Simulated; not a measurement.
# Relaxing palladium (omega (AlB2-type))

Level of theory: DFT, LDA (PW92), plane waves (420 eV) with PAW, scalar-relativistic. (PAW data from PBE, frozen cores regenerated.)

k-point mesh 8×8×12, Fermi-Dirac smearing 0.05 eV, starting moments 0.50 ×3 μB. Cell and atoms relax.

Starting structure:

```yaml
crystal:
  lattice:
    - [4.36466, 0.00000, 0.00000]
    - [-2.18233, 3.77991, 0.00000]
    - [0.00000, 0.00000, 2.67554]
  atoms:
    - { symbol: Pd, position: [0.00000, 0.00000, 0.00000] }
    - { symbol: Pd, position: [0.33333, 0.66667, 0.50000] }
    - { symbol: Pd, position: [0.66667, 0.33333, 0.50000] }
```

The pressure at the start is -3.4 GPa. By how much does the volume change?

From 14.71 to 14.45 Å³ per atom, -1.8 %. The final cell has a = 4.386 Å, c = 2.602 Å (c/a = 0.593).

How much energy does the relaxation gain?

12.8 meV per atom.

Path of the relaxation (the plane waves are chosen anew near the end, which can shift the energy a little):

```json
{"step": "0", "E − E(final) (meV/atom)": "12.77", "V (Å³/atom)": "14.714", "P (GPa)": "-3.42", "max force (eV/Å)": "0.000"}
{"step": "1", "E − E(final) (meV/atom)": "3.06", "V (Å³/atom)": "14.220", "P (GPa)": "3.66", "max force (eV/Å)": "0.000"}
{"step": "2", "E − E(final) (meV/atom)": "0.05", "V (Å³/atom)": "14.494", "P (GPa)": "-0.65", "max force (eV/Å)": "0.000"}
{"step": "3", "E − E(final) (meV/atom)": "-0.06", "V (Å³/atom)": "14.451", "P (GPa)": "-0.02", "max force (eV/Å)": "0.000"}
{"step": "4", "E − E(final) (meV/atom)": "-0.06", "V (Å³/atom)": "14.450", "P (GPa)": "0.00", "max force (eV/Å)": "0.000"}
{"step": "5", "E − E(final) (meV/atom)": "0.00", "V (Å³/atom)": "14.450", "P (GPa)": "0.01", "max force (eV/Å)": "0.000"}
```

Which magnetic state does it end in?

non-magnetic.

Timing: the run behind this (3 atoms in its input) took 50 s of wall time on 2 threads of Arm Neoverse V1. The host was shared with other jobs. The program was a development build.
